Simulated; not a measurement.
# ZnSe2: what a guessed cell relaxes into

The task: take a trial cell of ZnSe2 to zero force and stress.

Method: DFT PBE, scalar-relativistic, plane waves, PAW.

### Step 1. Starting point

The structure is orthorhombic, space group Pmmm (No. 47). Conventional cell: a = 4.005 Å, b = 4.190 Å, c = 8.582 Å, α = 90.00°, β = 90.00°, γ = 90.00°. Zn (site symmetry mm2) is surrounded by 1 Zn at 1.87 Å and 2 Se at 2.13 Å. Around Se (site symmetry mm2) lie 2 Zn at 2.13 Å. Se (site symmetry m2m) is surrounded by 1 Se at 1.79 Å.

Structure file:

```
Zn Se
1.0
     4.00511    0.00000    0.00000
     0.00000    4.19002    0.00000
     0.00000    0.00000    8.58196
Zn Se
2 4
Direct
  0.00000 0.50000 0.39117
  0.00000 0.50000 0.60883
  0.50000 0.50000 0.69439
  0.50000 0.50000 0.30561
  0.00000 0.71347 0.00000
  0.00000 0.28653 0.00000
```

Recipe of the guess: random cell by space group and Wyckoff sites (Pmmm, No. 47). Lengths come from tabulated atomic sizes and are only a guess.

### Step 2. A first look at the guess

The input, input.yaml:

```yaml
crystal:
  lattice:
    - [4.00511481, 0.0, 0.0]
    - [0.0, 4.19002005, 0.0]
    - [0.0, 0.0, 8.58195884]
  atoms:
    - { symbol: Zn, position: [0.0, 0.5, 0.39116658] }
    - { symbol: Zn, position: [0.0, 0.5, 0.60883342] }
    - { symbol: Se, position: [0.5, 0.5, 0.69438544] }
    - { symbol: Se, position: [0.5, 0.5, 0.30561456] }
    - { symbol: Se, position: [0.0, 0.71347156, 0.0] }
    - { symbol: Se, position: [0.0, 0.28652844, 0.0] }
basis:
  ecutwfc: 420
kpoints:
  mp_grid: { grid: [4, 4, 2] }
hamiltonian:
  xc: pbe
scf:
  occupations: { method: gaussian, width: 0.1 }
  lower_state_search: "off"
output:
  forces: true
  stress: true
  eigenvalues: true
```

Launch:

```bash
$ dft run input.yaml --threads 1 --pin off --max-ram 2560MiB --backend cpu --events-out ev --progress --plain --runs-dir out
```

Further runs follow: a loose first relaxation; relaxation on the finer mesh.

Before running it: what results should come out? Wanted: conventional cell; volume; energy over the elements; gap on the mesh.

**Answer**, as computed:

| quantity | value |
| --- | --- |
| symmetry at the end (tolerance 0.05 Å) | space group Pmmm (No. 47) |
| conventional cell | a = 4.047 Å, b = 5.730 Å, c = 9.009 Å, α = 90.00°, β = 90.00°, γ = 90.00° |
| volume | 34.82 Å³/atom |
| energy over the elements | +0.13 eV/atom |
| gap on the mesh | none (metal) |

In words: The space group Pmmm (No. 47) is kept, and the volume per atom grows by 45.1 % from the first guess. The formation energy is positive, so the separate elements lie lower. No finished test with a distortion of lower symmetry is shown, so the end may be a saddle point. The final runs have no spin polarisation, so no magnetic state was tried and one may lie lower. Where forces pass 15 eV/Å atoms stand far too close, the PAW spheres overlap strongly and those numbers are rough.

Wall times with 6 atoms in the input, where recorded: PBE single point, 4.8 s; PBE cell relaxation (2 runs), 90 s to 3.1 min each. They ran on one thread of Intel Xeon 6975P-C (Granite Rapids). The times give a sense of scale, and aren't a controlled comparison. The hosts were shared with other jobs. The program was a development build.
